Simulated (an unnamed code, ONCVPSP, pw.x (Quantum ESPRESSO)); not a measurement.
## Ir: does the ONCV potential hold in the solid?

- Element: iridium
- Generator: ONCVPSP 4.0.1.1 (patched build)
- Type: optimised norm-conserving Vanderbilt (ONCV)
- Functional: PBE
- Relativity: scalar-relativistic
- Frozen core: [Kr] 4d10 4f14
- Valence charge: 17
- Reference configuration: 5s2 5p6 5d8 6s1
- Partial waves: 5s+6s: rc 1.60 bohr, ncon 4, nbas 8, qcut 7.1 1/bohr, 3 projectors, debl 1 Ha; 5p: rc 1.45 bohr, ncon 4, nbas 8, qcut 9 1/bohr, 2 projectors, debl 1 Ha; 5d: rc 2.50 bohr, ncon 5, nbas 9, qcut 5.1 1/bohr, 2 projectors, debl 1.3 Ha
- Local potential: polynomial inside 1.10 bohr (lpopt 3, dvloc0 0 Ha)
- Core correction: none

In the p channel the program set the typed energies aside and used -1.922, 0.250 Ha.

Crystal test: bcc Ir in pw.x 7.5, no spin, 15³ k-points, Fermi–Dirac smearing 0.01 Ry, cutoffs 85/340 Ry. The reference is all-electron LAPW (unnamed code) with the same functional, mesh and smearing; V0 and B0 come from Birch–Murnaghan fits to the pressures at five volumes. Errors are pseudo minus all-electron; Δ is the rms difference of the E(V) curves that follow from these fits, minima aligned, over ±6 % about the mean V0. Mesh and smearing are coarse, so the numbers serve the comparison and aren't converged zero-temperature values; the lattice is a test structure that the element need not adopt.

```
V (Å³/atom)  P all-electron (GPa)  P pseudo (GPa)
     14.401                 15.87           11.60
     14.780                  6.56            2.70
     15.159                 -1.43           -4.94
     15.538                 -8.29          -11.49
     15.917                -14.17          -17.09
```

All-electron: a0 = 3.113 Å (V0 = 15.09 Å³/atom), B0 = 303.1 GPa.

Pseudopotential: mean pressure error (GPa): -3.55; a0 (Å): 3.101; a0 error (%): -0.40; B0 error (%): +1.5; Δ (meV/atom): 12.0.

Question: At the middle volume, how do free energy and pressure move when the wave cutoff is lowered (ecutrho kept at four times it)?

Answer:

```
cutoff (Ry)  shift of F (meV/atom)  shift of P (GPa)
         38                +3116.9            -74.49
         51                 +715.3            -34.01
         68                  +40.8             -3.07
```

Input at the middle volume:

```
&control
  calculation='scf', prefix='x', pseudo_dir='./', outdir='./tmp', tstress=.true., disk_io='none'
/
&system
  ibrav=0, nat=1, ntyp=1, ecutwfc=85, ecutrho=340, nbnd=17,
  occupations='smearing', smearing='fd', degauss=0.01
/
&electrons
  conv_thr=1e-09, mixing_beta=0.4, electron_maxstep=70
/
ATOMIC_SPECIES
Ir 1.0 Ir.UPF
CELL_PARAMETERS angstrom
  -1.55908641 1.55908641 1.55908641
  1.55908641 -1.55908641 1.55908641
  1.55908641 1.55908641 -1.55908641
ATOMIC_POSITIONS crystal
Ir 0.0000 0.0000 0.0000
K_POINTS automatic
15 15 15 0 0 0
```

```bash
pw.x < Ir.scf.in > Ir.scf.out
```

Lines of the output:

```
Message from routine setup:
     using ibrav=0 with symmetry is DISCOURAGED, use correct ibrav instead
     lattice parameter (alat)  =       5.1030  a.u.
     unit-cell volume          =     102.2980 (a.u.)^3
     number of electrons       =        17.00
     number of Kohn-Sham states=           17
     kinetic-energy cutoff     =      85.0000  Ry
     charge density cutoff     =     340.0000  Ry
     scf convergence threshold =      1.0E-09
     Exchange-correlation= PBE
     number of k points=   120  Fermi-Dirac smearing, width (Ry)=  0.0100
     iteration #  1     ecut=    85.00 Ry     beta= 0.40
     total energy              =    -209.14647632 Ry
     estimated scf accuracy    <       0.08728802 Ry
     iteration #  2     ecut=    85.00 Ry     beta= 0.40
     total energy              =    -209.15339416 Ry
     estimated scf accuracy    <       0.00638517 Ry
     iteration #  3     ecut=    85.00 Ry     beta= 0.40
     total energy              =    -209.15417040 Ry
     estimated scf accuracy    <       0.00054968 Ry
     iteration #  4     ecut=    85.00 Ry     beta= 0.40
     total energy              =    -209.15420629 Ry
     estimated scf accuracy    <       0.00002229 Ry
     iteration #  5     ecut=    85.00 Ry     beta= 0.40
     total energy              =    -209.15421249 Ry
     estimated scf accuracy    <       0.00000114 Ry
     iteration #  6     ecut=    85.00 Ry     beta= 0.40
     total energy              =    -209.15421264 Ry
     estimated scf accuracy    <          8.3E-09 Ry
     iteration #  7     ecut=    85.00 Ry     beta= 0.40
     the Fermi energy is    23.8786 ev
!    total energy              =    -209.15421264 Ry
     estimated scf accuracy    <          1.1E-10 Ry
     smearing contrib. (-TS)   =      -0.00967156 Ry
     The total energy is F=E-TS. E is the sum of the following terms:
     one-electron contribution =     -39.15499300 Ry
     hartree contribution      =      29.31352396 Ry
     xc contribution           =     -20.81520090 Ry
     ewald contribution        =    -178.48787115 Ry
     convergence has been achieved in   7 iterations
          total   stress  (Ry/bohr**3)                   (kbar)     P=      -49.37
     Message from routine punch:
     Nothing written, as per user request (disk_io='none')
```

The run at the middle volume (120 k-points, 7 iterations) took about 21 s on one core of a shared host (Intel(R) Xeon(R) Platinum 8488C, 96 threads, 372 GiB, load 24).
